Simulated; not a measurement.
Method: DFT PBE, scalar-relativistic, plane waves, PAW. All cells share a 420 eV cutoff and Γ-centred k meshes spaced about 0.3 Å⁻¹ or finer (0.25 for metals, 2π included). No spin polarisation.

Temperature and zero-point effects are left out.

Two forms of Ga2PtS4 were relaxed alike.

A.

```
Ga Pt S
1.0
    -3.89831    3.89831    3.33111
     3.89831   -3.89831    3.33111
     3.89831    3.89831   -3.33111
Ga Pt S
2 1 4
Cartesian
  0.0000 3.8983 1.6656
  3.8983 0.0000 1.6656
  0.0000 0.0000 0.0000
  2.3257 0.0000 0.0000
  5.4709 0.0000 0.0000
  0.0000 2.3257 0.0000
  0.0000 5.4709 0.0000
```

B.

```
Ga Pt S
1.0
     5.12843    0.00000    0.00000
     0.00000    5.12843    0.00000
     0.00000    0.00000    5.79158
Ga Pt S
2 1 4
Direct
  0.00000 0.50000 0.50000
  0.50000 0.00000 0.50000
  0.00000 0.00000 0.00000
  0.25880 0.25880 0.25109
  0.25880 0.74120 0.74891
  0.74120 0.74120 0.25109
  0.74120 0.25880 0.74891
```

Task: Which form is favoured at zero pressure, and by what margin per atom?

Result: A is lower, by 27 meV/atom. A has space group I4/mmm (No. 139), 28.9 Å³/atom and no gap on its mesh; B has space group P-42m (No. 111), 21.8 Å³/atom and no gap. The lower one is the more open, so pressure narrows the difference. In A, around Ga lie 4 S at 2.29 Å; around Pt lie 4 S at 2.33 Å; S is surrounded by 2 Ga at 2.29 Å and 1 Pt at 2.33 Å. In B, Ga is surrounded by 4 S at 2.32 Å; Pt is surrounded by 4 S at 2.37 Å; S is surrounded by 2 Ga at 2.32 Å and 1 Pt at 2.37 Å. Both come from trial cells of a structure search, whose lowest cell (P3m1, 24.3 Å³/atom) lies 145 meV/atom below the lower of the two.

The k mesh leaves some 4 meV/atom of noise in the energy of each metallic cell. Spin–orbit coupling, which can matter for Pt, is left out. The zero gap of I4/mmm may come from the functional, which often closes small gaps, or the cell may be a true semimetal. Trial moments fell under 0.15 μB along the way in I4/mmm and P-42m; another start might hold them. Cells relaxed within their symmetry can be saddle points. Some types were kept out of the candidates beforehand, so the set may lack a known form.

Wall time of the runs with 7 atoms in the input, where recorded: PBE single point (4 runs), 24 to 48 s each; PBE cell relaxation (3 runs), 59 s to 2.2 min each. They ran on one thread of Arm Neoverse V1. Launch command: `dft run input.yaml --threads 1 --pin off --max-ram 2560MiB --backend cpu --events-out ev --progress --plain --runs-dir out`. The times give a sense of scale, and aren't a controlled comparison. The hosts were shared with other jobs. The program was a development build.
